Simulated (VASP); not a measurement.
Wanted: the native input for a VASP 6.6.1 run.

| Quantity | Value |
| --- | --- |
| Task | work function |
| Functional | PBE |
| Dispersion | D3(BJ) |
| Potentials or basis | VASP PAW PBE potentials, release 64 (Sr_sv, O) |
| Cutoff | 520 eV |
| k mesh | 7 × 7 × 1 |
| Occupations | gaussian, width 0.03 eV |
| Spin | no spin polarisation |
| Dipole correction | yes |
| Further INCAR settings | ALGO = Fast; EDIFF = 1e-06 |

The structure of SrO lies in POSCAR:

```
SrO                                     
1.0
    3.6475679200      0.0000000000      0.0000000000
    0.0000000000      3.6475679200      0.0000000000
    0.0000000000      0.0000000000     26.8961000000
  Sr              O             
     6     6
Direct
     0.0000000000000000    0.0000000000000000    0.2602392268249357
     0.5000000000000000    0.5000000000000000    0.3555763916309734
     0.0000000000000000    0.0000000000000000    0.4518513149087604
     0.5000000000000000    0.5000000000000000    0.5481486850912394
     0.0000000000000000    0.0000000000000000    0.6444236083690267
     0.5000000000000000    0.5000000000000000    0.7397607731750643
     0.5000000000000000    0.5000000000000000    0.2623897574999290
     0.0000000000000000    0.0000000000000000    0.3545279249466324
     0.5000000000000000    0.5000000000000000    0.4523303885256229
     0.0000000000000000    0.0000000000000000    0.5476696114743773
     0.5000000000000000    0.5000000000000000    0.6454720750533679
     0.0000000000000000    0.0000000000000000    0.7376102425000709
```

The cell was built by a generator and needn't be a form met in nature.

One way to write it, as run:

INCAR

```
PREC = Accurate
ENCUT = 520
EDIFF = 1E-6
ISMEAR = 0
SIGMA = 0.03
LREAL = F
LASPH = T
NELM = 100
ALGO = Fast
ISIF = 2
LWAVE = F
LCHARG = T
LDIPOL = T
IDIPOL = 3
DIPOL = 0.5 0.5 0.500
GGA = PE
IVDW = 12
LVHAR = T
LVACPOTAV = T
KPAR = 4
```

KPOINTS

```
Automatic mesh
0
Gamma
  7 7 1
```

Potentials or basis: VASP PAW PBE potentials, release 64 (Sr_sv, O).

Run with:

```bash
$ cat potpaw_PBE.64/Sr_sv/POTCAR potpaw_PBE.64/O/POTCAR > POTCAR
$ mpirun -np 4 vasp_std > vasp.out
```

Results of the run:

```
Largest force                          : 0.010 eV/Å
Band gap on the k mesh                 : 2.45 eV, direct
Dispersion energy per atom             : -0.203 eV
Ionisation potential of the upper face : 3.55 eV
```

It took 2.5 min on 4 MPI ranks on Intel(R) Xeon(R) 6975P-C (Granite Rapids), with other jobs on the host, peak memory 0.48 GiB a rank.
